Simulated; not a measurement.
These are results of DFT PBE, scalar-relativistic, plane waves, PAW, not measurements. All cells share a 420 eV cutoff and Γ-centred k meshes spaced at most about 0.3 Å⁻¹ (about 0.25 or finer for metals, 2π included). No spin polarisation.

These are static total energies at zero pressure.

Question: Order these relaxed structures of MgCd3Te2 by energy, lowest first, with the energy over the lowest of them.
A.

```
Mg Cd Te
1.0
     7.38804    0.00000    0.00000
    -3.69402    6.39823    0.00000
     0.00000    0.00000    4.29193
Mg Cd Te
1 3 2
Direct
  0.00000 0.00000 0.00000
  0.00000 0.50000 0.00000
  0.50000 0.00000 0.00000
  0.50000 0.50000 0.00000
  0.66667 0.33333 0.50000
  0.33333 0.66667 0.50000
```

B.

```
Mg Cd Te
1.0
     7.48396    0.00000    0.00000
    -3.74198    6.48130    0.00000
     0.00000    0.00000    4.22702
Mg Cd Te
1 3 2
Cartesian
  0.0000 0.0000 0.0000
  3.7420 0.0000 2.1135
  1.8710 3.2406 2.1135
  -1.8710 3.2406 2.1135
  0.0000 4.3209 0.0000
  3.7420 2.1604 0.0000
```

Answer: A (0 meV/atom), B (30 meV/atom). Forms: A P6/mmm; B P6/mmm. Counting Te atoms around Cd and Mg (those within 1.25 times the shortest such distance or 1.15 times the sum of covalent radii, 1.27 where that leaves under three; the shortest distance is added where it exceeds 1.18 times the sum of covalent radii): A has Mg 12 from 4.8 Å, Cd 4; B has Mg 6 from 4.3 Å, Cd 4. Both come from invented guesses. The lowest form computed isn't among them: it has space group R-3m (No. 166), 28.3 Å³/atom and lies 137 meV/atom below the best shown. Even the lowest of the cells shown lies +0.07 eV/atom against the elements.

These runs have no spin–orbit coupling, which can matter for Te. Cells relaxed within their symmetry can be saddle points. Some types were kept out of the candidates beforehand, so the set may lack a known form.
